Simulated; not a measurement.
**V started in the widest void in 4H-SiC, 97 atoms, charge +2**

Theory: DFT, PBEsol, PAW, plane waves.

Command:

```sh
dft run in.yaml --threads 8 --pin off --max-ram 118750MiB --runs-dir r --events-out ev --progress --plain --backend cuda --devices 0, --max-vram 170GiB
```

The input less its lattice and atoms (starting moments on atoms near the defect: 1 μB in all):

```yaml
crystal:
  symmetry: { detect: false }
kpoints:
  mp_grid: { grid: [1, 1, 1], shift: [0.25, 0.25, 0.25] }
hamiltonian:
  xc: pbesol
total_charge: 2
magnetization:
  spin_polarized: true
  initial_magnetization: 1
  spin_locking: { lock_magnetization: hard }
scf:
  occupations: { method: fermi_dirac, width: 0.01 }
relax:
  f_tol: 0.03
  max_steps: 80
  escape_saddle: false
  adjacent_minimum: "off"
output:
  forces: true
  eigenvalues: true
  populations: true
  charged_corrections: { epsilon: 9.7 }
```

Start:

```xyz
97
Lattice="9.2342 0.0000 0.0000 0.0000 10.6627 0.0000 0.0000 0.0000 10.0759" Properties=species:S:1:pos:R:3 pbc="T T T"
Si    0.0218    0.0331    5.0447
Si    3.0765   10.6585    5.0377
Si    1.5511    2.7014    5.0028
Si    0.0045    5.3434    5.0510
Si    6.1789    0.0082    5.0280
Si    4.6245    2.7109    5.0706
Si    3.0649    5.3198    5.0426
Si    1.5316    8.0068    5.0073
Si    7.7184    2.6512    5.0345
Si    6.1542    5.3436    5.0080
Si    4.5966    7.9449    5.0770
Si    7.6948    8.0063    5.0762
Si    0.0177    1.7524    2.5591
Si    3.0668    1.7610    2.5154
Si    1.5341    4.4591    2.5262
Si    9.2181    7.1016    2.5076
Si    6.1772    1.7838    2.5096
Si    4.5808    4.4405    2.5103
Si    3.0815    7.1095    2.5329
Si    1.5285    9.7974    2.5119
Si    7.7063    4.4717    2.5177
Si    6.1505    7.1216    2.4860
Si    4.5759    9.7844    2.5302
Si    7.6975    9.7836    2.5328
Si    1.5703    0.8901    7.5545
Si    0.0011    3.5263    7.5312
Si    4.5807    0.9068    7.5207
Si    3.0853    3.5263    7.5925
Si    1.5144    6.2431    7.5327
Si    9.2212    8.9014    7.5384
Si    7.6833    0.8855    7.5374
Si    6.1457    3.5566    7.5462
Si    4.6325    6.1962    7.5696
Si    3.0898    8.8697    7.5933
Si    7.7124    6.2470    7.5761
Si    6.1626    8.8730    7.5349
Si    0.0140   10.6577   10.0749
Si    3.0804   10.6594   10.0531
Si    1.5363    2.6978    0.0398
Si    9.2312    5.3187    0.0199
Si    6.1458   10.6609   10.0535
Si    4.6321    2.6676   10.0558
Si    3.0859    5.3372   10.0522
Si    1.5311    7.9703   10.0606
Si    7.6966    2.6670    0.0455
Si    6.1495    5.3436   10.0552
Si    4.6317    7.9857   10.0406
Si    7.7406    8.0061   10.0619
C     9.2145    0.0137    1.8976
C     3.1004   10.6573    1.8601
C     1.5030    2.6784    1.8640
C     0.0181    5.3459    1.8982
C     6.1070   10.6582    1.9036
C     4.5758    2.6698    1.9096
C     3.0948    5.3310    1.8629
C     1.5107    8.0086    1.9317
C     7.7151    2.6915    1.9019
C     6.1493    5.3009    1.8736
C     4.6232    7.9932    1.9177
C     7.6809    7.9882    1.8747
C     9.2060    0.0310    6.9164
C     3.0899    0.0159    6.9324
C     1.5413    2.6395    6.9325
C     0.0201    5.3311    6.8921
C     6.1597    0.0432    6.9207
C     4.6385    2.6995    6.9461
C     3.0880    5.3417    6.9183
C     1.5574    7.9845    6.9285
C     7.6758    2.6698    6.9371
C     6.1429    5.3304    6.9425
C     4.5979    7.9715    6.9173
C     7.6699    7.9988    6.9612
C     9.2218    1.7823    4.4118
C     3.0915    1.7786    4.4620
C     1.5080    4.4529    4.3690
C     9.2078    7.0924    4.4164
C     6.1446    1.7769    4.4006
C     4.5875    4.4671    4.4026
C     3.0753    7.1184    4.4308
C     1.5606    9.7761    4.4052
C     7.7116    4.4727    4.4282
C     6.1435    7.1061    4.3946
C     4.6481    9.7960    4.3912
C     7.6857    9.7514    4.4348
C     1.5271    0.9016    9.4234
C     9.1935    3.5307    9.4375
C     4.5842    0.8897    9.4446
C     3.0799    3.5212    9.4709
C     1.5246    6.2038    9.4711
C     0.0077    8.8794    9.4756
C     7.7196    0.8485    9.4306
C     6.1848    3.5696    9.4545
C     4.6280    6.2245    9.4353
C     3.1239    8.8688    9.4453
C     7.7081    6.2583    9.4541
C     6.1792    8.8754    9.4633
V     8.0475    6.4525    3.4177
```

Steps:

| step | energy less the first (eV) | largest force component (eV/Å) |
| --- | --- | --- |
| start | 0.000 | 23.850 |
| 1 | -7.482 | 8.784 |
| 2 | -9.312 | 0.565 |
| 3 | -9.426 | 0.436 |
| 4 | -9.474 | 0.163 |
| 5 | -9.479 | 0.190 |
| 6 | -9.482 | 0.019 |
| 7 | -9.482 | 0.019 |

End:

```xyz
97
Lattice="9.2342 0.0000 0.0000 0.0000 10.6627 0.0000 0.0000 0.0000 10.0759" Properties=species:S:1:pos:R:3 pbc="T T T"
Si    0.0157    0.0121    5.0440
Si    3.0835    0.0117    5.0398
Si    1.5480    2.6592    5.0477
Si    0.0614    5.2990    5.0856
Si    6.1490    0.0104    5.0444
Si    4.6134    2.6559    5.0481
Si    3.0770    5.3384    5.0520
Si    1.5615    8.0191    5.0509
Si    7.6979    2.6390    5.0540
Si    6.0911    5.2879    5.0964
Si    4.6038    8.0169    5.0515
Si    7.7055    8.0830    5.0905
Si    0.0290    1.7495    2.5234
Si    3.0799    1.7968    2.5218
Si    1.5475    4.4402    2.5346
Si    0.1644    7.2224    2.4169
Si    6.1344    1.7472    2.5241
Si    4.6085    4.4343    2.5352
Si    3.0856    7.1025    2.5235
Si    1.5640    9.8163    2.5213
Si    7.6857    4.2450    2.4215
Si    6.0058    7.2061    2.4126
Si    4.6030    9.8138    2.5201
Si    7.7019    9.7918    2.5320
Si    1.5428    0.8960    7.5587
Si    0.0041    3.5504    7.5656
Si    4.6187    0.8951    7.5593
Si    3.0794    3.5566    7.5631
Si    1.5464    6.2270    7.5661
Si    0.0090    8.8991    7.5631
Si    7.6973    0.8820    7.5510
Si    6.1541    3.5464    7.5681
Si    4.6093    6.2268    7.5678
Si    3.0812    8.9059    7.5404
Si    7.6971    6.2247    7.5624
Si    6.1534    8.8982    7.5623
Si    0.0070    0.0042   10.0702
Si    3.0817    0.0195   10.0660
Si    1.5435    2.6703   10.0759
Si    9.2285    5.3384   10.0726
Si    6.1564    0.0037   10.0702
Si    4.6169    2.6688    0.0006
Si    3.0791    5.3293    0.0019
Si    1.5614    8.0151   10.0258
Si    7.6982    2.6414   10.0320
Si    6.1618    5.3359   10.0682
Si    4.6029    8.0154   10.0269
Si    7.6978    7.9970   10.0657
C     0.0109   10.6512    1.8847
C     3.0834    0.0329    1.8798
C     1.5376    2.6762    1.8898
C     9.2197    5.3469    1.9233
C     6.1572   10.6488    1.8847
C     4.6237    2.6717    1.8903
C     3.0804    5.3352    1.8934
C     1.6293    8.0574    1.8377
C     7.7000    2.5560    1.8443
C     6.1687    5.3361    1.9175
C     4.5465    8.0554    1.8390
C     7.7045    7.9912    1.9158
C     0.0058    0.0041    6.9257
C     3.0804    0.0128    6.9209
C     1.5400    2.6715    6.9311
C     0.0010    5.3358    6.9449
C     6.1546    0.0030    6.9259
C     4.6177    2.6704    6.9314
C     3.0777    5.3369    6.9343
C     1.5405    8.0028    6.9299
C     7.6955    2.6670    6.9347
C     6.1546    5.3336    6.9508
C     4.6202    8.0010    6.9299
C     7.6983    8.0037    6.9457
C     0.0066    1.7818    4.4119
C     3.0808    1.7804    4.4123
C     1.5555    4.4364    4.4186
C     0.0333    7.1322    4.4245
C     6.1544    1.7788    4.4132
C     4.5986    4.4344    4.4192
C     3.0838    7.1133    4.4110
C     1.5476    9.7823    4.4095
C     7.6940    4.4089    4.4312
C     6.1370    7.1239    4.4297
C     4.6192    9.7776    4.4092
C     7.6990    9.8042    4.4159
C     1.5397    0.8967    9.4511
C     0.0005    3.5602    9.4621
C     4.6234    0.8961    9.4514
C     3.0806    3.5589    9.4560
C     1.5398    6.2245    9.4625
C     0.0024    8.8875    9.4567
C     7.6986    0.8734    9.4375
C     6.1600    3.5577    9.4621
C     4.6175    6.2245    9.4625
C     3.0824    8.9099    9.4216
C     7.6954    6.2250    9.4559
C     6.1604    8.8877    9.4554
V     7.6916    6.2227    3.4057
```

Self-consistency was reached.

Time: 9 s of wall time on one NVIDIA GB200 with 8 processor threads, on a host shared with other runs; peak host memory 2 GiB.

(1) How much energy did the relaxation gain, and which atom moved most?

The moment started at 1 μB and ended at 1.0 μB; no other spin state is shown. The one k point has no symmetry partners, which can distort the end along one axis.

Results:

(1) 9.48 eV in 7 steps, from a start with small random displacements (neighbours that lie too close to an added atom are first pushed off); atom 97 (V) moved 0.42 Å, the median atom 0.04 Å (drift of the whole cell removed).
